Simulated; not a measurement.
**LuN (rocksalt): zero-pressure volume and bulk modulus with r²SCAN + D4**

An exercise on one series of results from a longer session: the logs are not shown, and one member is left open.

Program: an electronic-structure code. Level of theory: DFT r²SCAN + D4, scalar-relativistic, plane waves, PAW. These are calculated values, not measurements.

1 further run of the same task is left out (for a known fault of the program).

### The structure to begin with

It takes space group Fm-3m (No. 225, cubic). Conventional cell: a = 4.766 Å, b = 4.766 Å, c = 4.766 Å, α = 90.00°, β = 90.00°, γ = 90.00°. Around Lu (site symmetry m-3m) lie 6 N at 2.38 Å. Around N (site symmetry m-3m) lie 6 Lu at 2.38 Å.

Structure file:

```cif
data_structure
_symmetry_space_group_name_H-M 'Fm-3m'
_symmetry_Int_Tables_number 225
_cell_length_a 4.7660
_cell_length_b 4.7660
_cell_length_c 4.7660
_cell_angle_alpha 90.000
_cell_angle_beta 90.000
_cell_angle_gamma 90.000
_cell_volume 108.26
loop_
_atom_site_label
_atom_site_type_symbol
_atom_site_symmetry_multiplicity
_atom_site_Wyckoff_symbol
_atom_site_fract_x
_atom_site_fract_y
_atom_site_fract_z
_atom_site_occupancy
Lu1 Lu 4 b 0.50000 0.00000 0.00000 1
N1 N 4 a 0.00000 0.00000 0.00000 1
```

An earlier run on this cell at PBE gave -0.50 GPa at 13.532 Å³/atom (8×8×8 mesh), metallic.

The first run:

The input, input.yaml:

```yaml
crystal:
  lattice:
    - [0.0, 2.3829990674, 2.3829990674]
    - [2.3829990674, 0.0, 2.3829990674]
    - [2.3829990674, 2.3829990674, 0.0]
  atoms:
    - { symbol: Lu, position: [0.5, 0.5, 0.5] }
    - { symbol: "N", position: [0.0, 0.0, 0.0] }
basis:
  ecutwfc: 500
  ecutrho_ratio: 4
kpoints:
  mp_grid: { grid: [8, 8, 8] }
hamiltonian:
  xc: r2scan
  dispersion: d4
scf:
  occupations: { method: gaussian, width: 0.05 }
output:
  forces: true
  stress: true
  eigenvalues: true
```

The run is started by

```console
dft run input.yaml --threads 4 --pin off --max-ram 6144MiB --backend cpu --events-out ev --progress --plain --runs-dir out
```

Among the steps run: At the given cell; Stepping to 13.116 Å³/atom; Stepping to 13.188 Å³/atom; Volume × 0.98 of the new zero; Volume × 1.02 of the new zero; Volume × 0.96 of the new zero; Volume × 1.04 of the new zero.

One of the session's tables, all rows but one given; the rest of the session is left out.

It belongs to the step «Energy and pressure against volume». 

| volume (Å³/atom) | energy (meV/atom) | pressure (GPa) |
| --- | --- | --- |
| 12.660 | 13.26 | 8.22 |
| 12.924 | 3.25 | 3.95 |
| 13.188 | 0.00 | 0.01 |
| 13.452 | ? | ? |
| 13.715 | 11.61 | -6.84 |

Estimate the missing values for volume (Å³/atom) = 13.452.

Worked estimate for «energy (meV/atom)». A straight line through the neighbours (13.188, 0.00) and (13.715, 11.61) gives 0.00 + (11.61 − 0.00) × (13.452 − 13.188) / (13.715 − 13.188) = 5.82; a parabola fitted to 3 rows on both sides gives 2.80.

The run gave: energy (meV/atom): 2.99; pressure (GPa): -3.59. In «energy (meV/atom)» the line misses by +2.83 and the parabola by -0.19.

Timing: 8 of the runs behind this (inputs of 2 atoms) took 0.76 to 2 s of wall time each (median 1.8 s), on 4 threads of Arm Neoverse N1. For example: PBE single point, 0.76 s. The hosts were shared with other jobs. The program was a development build.
